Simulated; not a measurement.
# CrO2: the cell at several levels of theory

One table from this session's results is given with a row withheld; the runs are named, their logs left out.

The runs shown are made with an electronic-structure code. PAW datasets, plane waves, zero pressure. Note: simulated data, non-magnetic, for a generated structure that need not be the stable one.

## Starting point

The sheet's in-plane cell has a = 2.568 Å, b = 2.568 Å (γ = 120.0°), and its outermost atoms lie 2.51 Å apart along the normal. Near Cr stand 6 O at 1.94 Å; near O stand 3 Cr at 1.94 Å.

As a file:

```cif
data_structure
_symmetry_space_group_name_H-M 'P 1'
_symmetry_Int_Tables_number 1
_cell_length_a 2.5680
_cell_length_b 2.5680
_cell_length_c 18.0000
_cell_angle_alpha 90.000
_cell_angle_beta 90.000
_cell_angle_gamma 120.000
_cell_volume 102.80
loop_
_atom_site_label
_atom_site_type_symbol
_atom_site_fract_x
_atom_site_fract_y
_atom_site_fract_z
_atom_site_occupancy
Cr1 Cr 0.33333 0.66667 0.50000 1
O1 O 0.66667 0.33333 0.56965 1
O2 O 0.66667 0.33333 0.43035 1
```
Periodic in the plane only; c spans the vacuum.

The first run:

The input, input.yaml:

```yaml
crystal:
  lattice:
    - [2.56804922, 0.0, 0.0]
    - [-1.28402461, 2.2239958627, 0.0]
    - [0.0, 0.0, 18.0]
  atoms:
    - { symbol: Cr, position: [0.3333333333, 0.6666666667, 0.5] }
    - { symbol: O, position: [0.6666666667, 0.3333333333, 0.5696496289] }
    - { symbol: O, position: [0.6666666667, 0.3333333333, 0.4303503711] }
  periodic: [true, true, false]
kpoints:
  mp_grid: { grid: [12, 12, 1] }
hamiltonian:
  xc: pbe
scf:
  occupations: { method: fermi_dirac, width: 0.02 }
relax:
  f_tol: 0.005
  cell: {}
```

Among the steps run: Relaxation with PBE; Relaxing with r2SCAN; Relaxation with PBEsol; Relaxing with LDA; HSE06: cell and atoms.

One of the session's tables, all rows but one given; the rest of the session is left out.

It belongs to the step «The cells side by side». 

```
 level  a (Å)  area (Å²/atom)
   PBE  2.620           1.982
r2SCAN      ?               ?
PBEsol  2.587           1.933
   LDA  2.565           1.900
 HSE06  2.578           1.918
```

Q: Estimate the row for r2SCAN from the others.

As computed: a (Å): 2.599; area (Å²/atom): 1.950. In the column «a (Å)» it lies between PBEsol (2.587) and PBE (2.620).

In words: From the start to the first minimum the area moved by +4.1 %. The area runs from LDA (least) to PBE (most), a spread of 4.3 %, or 2.1 % in length if all axes shared it alike. The meshes differ: PBE 12×12×1, r2SCAN 12×12×1, PBEsol 12×12×1, LDA 12×12×1, HSE06 9×9×1.

Limits of these values: Warnings in the runs' records: band table not solved further, slab cell height set, xc potential rough in thin density.

Wall-clock times with 3 atoms in the input: r2SCAN relaxation, 24 s; PBE relaxation, 38 s; LDA relaxation, 39 s; PBEsol relaxation, 42 s; HSE06 relaxation, 3.1 min. They ran on one NVIDIA H100 GPU, with 2 threads of AMD EPYC 7R13 (Zen 3). The times give a sense of scale, and aren't a controlled comparison. The hosts were shared, so the times are rough. The program was a development build.
